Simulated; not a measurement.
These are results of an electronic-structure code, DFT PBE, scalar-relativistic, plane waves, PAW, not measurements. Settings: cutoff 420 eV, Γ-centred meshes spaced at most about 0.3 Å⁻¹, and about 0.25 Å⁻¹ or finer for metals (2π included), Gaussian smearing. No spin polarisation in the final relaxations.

Each of these unrelaxed guesses is relaxed in cell and atoms within its symmetry. A guess keeps its type if space group and coordination stay and the shape of the cell changes little (axis ratios within about 15 %, angles within 6°); the volume may change.

1. InB2As3

```cif
data_structure
_symmetry_space_group_name_H-M 'P4/mmm'
_symmetry_Int_Tables_number 123
_cell_length_a 4.7896
_cell_length_b 4.7896
_cell_length_c 5.6905
_cell_angle_alpha 90.000
_cell_angle_beta 90.000
_cell_angle_gamma 90.000
_cell_volume 130.54
loop_
_atom_site_label
_atom_site_type_symbol
_atom_site_symmetry_multiplicity
_atom_site_Wyckoff_symbol
_atom_site_fract_x
_atom_site_fract_y
_atom_site_fract_z
_atom_site_occupancy
In1 In 1 b 0.00000 0.00000 0.50000 1
B1 B 2 h 0.50000 0.50000 0.35391 1
As1 As 2 g 0.00000 0.00000 0.82567 1
As2 As 1 c 0.50000 0.50000 0.00000 1
```

2. Al2GaSb3

```cif
data_structure
_symmetry_space_group_name_H-M 'P3m1'
_symmetry_Int_Tables_number 156
_cell_length_a 4.0419
_cell_length_b 4.0419
_cell_length_c 9.9006
_cell_angle_alpha 90.000
_cell_angle_beta 90.000
_cell_angle_gamma 120.000
_cell_volume 140.08
loop_
_atom_site_label
_atom_site_type_symbol
_atom_site_symmetry_multiplicity
_atom_site_Wyckoff_symbol
_atom_site_fract_x
_atom_site_fract_y
_atom_site_fract_z
_atom_site_occupancy
Al1 Al 1 c 0.66667 0.33333 0.33333 1
Al2 Al 1 b 0.33333 0.66667 0.66667 1
Ga1 Ga 1 a 0.00000 0.00000 0.00000 1
Sb1 Sb 1 c 0.66667 0.33333 0.08333 1
Sb2 Sb 1 b 0.33333 0.66667 0.41667 1
Sb3 Sb 1 a 0.00000 0.00000 0.75000 1
```

3. TiAl2N3 (collinear spin from parallel moments)

```cif
data_structure
_symmetry_space_group_name_H-M 'R-3m:H'
_symmetry_Int_Tables_number 166
_cell_length_a 4.8243
_cell_length_b 4.8243
_cell_length_c 11.6475
_cell_angle_alpha 90.000
_cell_angle_beta 90.000
_cell_angle_gamma 120.000
_cell_volume 234.77
loop_
_atom_site_label
_atom_site_type_symbol
_atom_site_symmetry_multiplicity
_atom_site_Wyckoff_symbol
_atom_site_fract_x
_atom_site_fract_y
_atom_site_fract_z
_atom_site_occupancy
Ti1 Ti 3 b 0.33333 0.66667 0.16667 1
Al1 Al 6 c 0.33333 0.66667 0.79022 1
N1 N 9 e 0.00000 0.50000 0.00000 1
```

4. InB2As3

```cif
data_structure
_symmetry_space_group_name_H-M 'P-3m1'
_symmetry_Int_Tables_number 164
_cell_length_a 4.2973
_cell_length_b 4.2973
_cell_length_c 7.2416
_cell_angle_alpha 90.000
_cell_angle_beta 90.000
_cell_angle_gamma 120.000
_cell_volume 115.81
loop_
_atom_site_label
_atom_site_type_symbol
_atom_site_symmetry_multiplicity
_atom_site_Wyckoff_symbol
_atom_site_fract_x
_atom_site_fract_y
_atom_site_fract_z
_atom_site_occupancy
In1 In 1 b 0.00000 0.00000 0.50000 1
B1 B 2 d 0.33333 0.66667 0.27263 1
As1 As 1 a 0.00000 0.00000 0.00000 1
As2 As 2 c 0.00000 0.00000 0.73294 1
```

Q: Which keep their type?

A: Guess 2 keeps its type.

```
guess  kept  start group  end group  V start (Å³/atom)  V end  b/a and c/a, end over start  nearest neighbours start  nearest neighbours end
    1    no       P4/mmm     P4/mmm               21.8   17.1                   1.00, 2.10           As 2, B 1, In 2     As 8/10, B 1, In 10
    2   yes         P3m1       P3m1               23.3   30.1                   1.00, 1.00          Al 4, Ga 4, Sb 4        Al 4, Ga 4, Sb 4
    3    no         R-3m       R-3m               13.0   11.3                   1.00, 0.59          Al 16, N 6, Ti 6         Al 3, N 4, Ti 6
    4    no        P-3m1      P-3m1               19.3   19.1                   1.00, 2.11           As 2, B 3, In 2      As 2/3, B 3, In 14
```

Neighbours count within 15 % of an atom's shortest distance; end groups are read at 0.02 Å (0.05 Å in metals).

These runs have no spin–orbit coupling, which can matter for Sb. Cells relaxed within their symmetry can be saddle points.

In counts of neighbours, a slash parts the counts of unlike sites.

Run times: 4 of the runs behind this (PBE cell relaxation; inputs of 6 atoms) took 32 s to 2.4 min of wall time each, on one thread of Intel Xeon 6975P-C (Granite Rapids) or Intel Xeon Platinum 8259CL (Skylake/Cascade Lake). Launch command: `dft run input.yaml --threads 1 --pin off --max-ram 2560MiB --backend cpu --events-out ev --progress --plain --runs-dir out`. The hosts were shared with other jobs. The program was a development build.
